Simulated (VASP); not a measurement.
Runs of VASP 6.6.1 on GaF. It takes space group P4/mmm (No. 123, tetragonal). Conventional cell: a = 2.888 Å, b = 2.888 Å, c = 3.916 Å, α = 90.00°, β = 90.00°, γ = 90.00°. Around Ga (site symmetry 4/mmm) lie 8 F at 2.83 Å and 4 Ga at 2.89 Å. Around F (site symmetry 4/mmm) lie 8 Ga at 2.83 Å and 4 F at 2.89 Å. The cell was built by a generator and needn't be a form met in nature.

```csv
task,level,cell,cutoff (eV),smearing,gap on the mesh (eV),pressure (GPa)
electrostatic potential,MS2,as given,520,fermi-dirac 0.02 eV,0.25,(b)
relaxation of the atoms,PBEsol,atoms relaxed,520,gaussian 0.05 eV,(a),-7.4
relaxation of cell and atoms,PBE,relaxed,600,gaussian 0.05 eV,1.31,-0.2
single point,PBE,as given,520,fermi-dirac 0.05 eV,0.32,-3.9
```

Alike in all rows: potentials or basis VASP PAW PBE potentials, release 64 (Ga_d, F); no spin polarisation; k mesh 9 × 9 × 7.

Question: Estimate the missing entries.

Answer: (a) 0.29; (b) -6.7.

Caveats: an odd mesh through Γ misses points on the zone boundary, where band edges often lie; the PAW data sets were made with another functional, which shifts forces and pressure a little (some runs); the relaxation stopped at its first step, so nothing moved (some runs).

A k mesh can miss the band edges, and the runs leave out spin-orbit coupling on Ga.

Cost: 4 timed runs behind this (inputs of 2 atoms) took 16 to 76 s of wall time each, on one MPI rank of AMD EPYC 9R45 (Zen 5). Of these: PBEsol relaxation, 16 s; PBE single point, 17 s; PBE cell relaxation, 76 s. Launch command: `mpirun -np 1 vasp_std > vasp.out`. The times give a sense of scale, and aren't a controlled comparison. The hosts were shared with other jobs, which can slow a run.
